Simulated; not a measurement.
## 119Sn Mössbauer parameters in Sn7Ru3

Cell: an entry of the Crystallography Open Database (COD) whose atoms were relaxed with PBE, the cell held.

```
CELL_PARAMETERS angstrom
-4.67660 4.67660 4.67660
4.67660 -4.67660 4.67660
4.67660 4.67660 -4.67660
ATOMIC_POSITIONS crystal
Sn 0.50000 0.75000 0.25000
Sn 0.75000 0.50000 0.25000
Sn 0.50000 0.25000 0.75000
Sn 0.25000 0.50000 0.75000
Sn 0.25000 0.75000 0.50000
Sn 0.75000 0.25000 0.50000
Sn 0.32222 0.32222 0.32222
Sn 0.32222 0.00000 0.00000
Sn 0.00000 0.00000 0.67778
Sn 0.00000 0.32222 0.00000
Sn 0.67778 0.00000 0.00000
Sn 0.67778 0.67778 0.67778
Sn 0.00000 0.67778 0.00000
Sn 0.00000 0.00000 0.32222
Ru 0.00000 0.34479 0.34479
Ru 0.34479 0.00000 0.34479
Ru 0.00000 0.65521 0.65521
Ru 0.65521 0.00000 0.65521
Ru 0.34479 0.34479 0.00000
Ru 0.65521 0.65521 0.00000
```

Sites (sets of like atoms) are named by element and the number of their first atom in this list.

Level of theory: DFT, PBE, plane waves and PAW, scalar-relativistic, 420 eV cutoff, Γ-centred 4×4×4 k-points, Fermi–Dirac smearing 0.05 eV.

Isomer shifts (against SnO₂) follow from the electron density at the nucleus, δ = α(ρ − ρ₀), with α = 0.099 mm s⁻¹ a₀³ and ρ₀ = 183191.44 a₀⁻³ from a line fitted to 8 measured compounds at this level of theory (rms miss 0.12 mm/s). ΔE_Q = ½eQV_zz(1 + η²/3)^½ with Q = -0.132 b for the 23.9 keV state.

Sites: Sn1 (atoms 1, 2, 3, 4, 5, 6; 4 Ru at 2.75 Å; also 4 Sn at 3.31 Å); Sn7 (atoms 7, 8, 9, 10, 11, 12, …; 3 Ru at 2.74 Å, 4 Sn at 2.88–3.01 Å).

```
component  δ (mm/s)  |ΔE_Q| (mm/s)
        A      1.83           0.90
        B      2.08           1.97
```

Problem. Which site most likely gives which simulated component?

Solution. By the calculation, A is Sn7, B is Sn1. The shifts of Sn1, Sn7 are in the range of covalently or intermetallically bonded tin.

The run finds no gap above 0.1 eV (a metal, or nearly one), so the gradients can move by 10 % or more with the k-mesh. Without spin–orbit coupling (the program notes it for Ru and Sn) the gradients can shift by some per cent, and by up to a factor of two, as the program warns.

The run behind this (20 atoms in its input) took 9 min of wall time on one thread of Arm Neoverse V1. The command was `dft run input.yaml --threads 1 --pin off --max-ram 3072MiB --backend cpu --events-out ev --progress --plain --runs-dir out`. The host was shared, and the program was a development build.
